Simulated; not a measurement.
**Notes on RhO2**

```
Rh O
1.0
     4.54748    0.00000    0.00000
     0.00000    4.54748    0.00000
     0.00000    0.00000    2.98929
Rh O
2 4
Cartesian
  0.0000 0.0000 0.0000
  2.2737 2.2737 1.4946
  1.3824 1.3824 0.0000
  3.1650 3.1650 0.0000
  3.6562 0.8913 1.4946
  0.8913 3.6562 1.4946
```

Level: PBE, with U_eff = 1.69 eV on Rh d (all-electron-ortho-atomic projectors), collinear spin; 420 eV; 5×5×8 Γ-centred mesh; gaussian occupations (width 0.0137 eV); the program, fixed geometry.

No atom carries over 0.3 μB, and the net moment is 0.44 μB a cell; the state need not be the lowest.

(1) Where is the largest force?

(2) Is there a gap?

(3) Is the cell too large or too small?

(4) How is the charge shared?

Origin: a known structure type with other elements, at an estimated volume, so it need not be a known compound.

## Answers

(1) The largest is on O3 (and as large on other atoms): 0.17 eV/Å, components (-0.12, -0.12, 0.00). It makes 0° with the line to a nearest neighbour, Rh1 at 1.96 Å, pointing towards it.

(2) It is a metal, with about 4 states/eV a cell as the mean within 0.25 eV of the Fermi level, mostly O p (54 %) and Rh d (44 %).

(3) The pressure is 10.5 GPa (compression positive), so with the atoms held at these fractions the cell would first expand. The principal stresses 5.4, 5.4, 20.5 GPa differ, so its shape would change too.

(4) Bader charges in e: Rh +1.61, O -0.81. In the mean Rh gives up most and O takes most.

The run behind this (6 atoms in its input) needed 1.7 min of wall time on one thread (processor not recorded). The program was a development build.
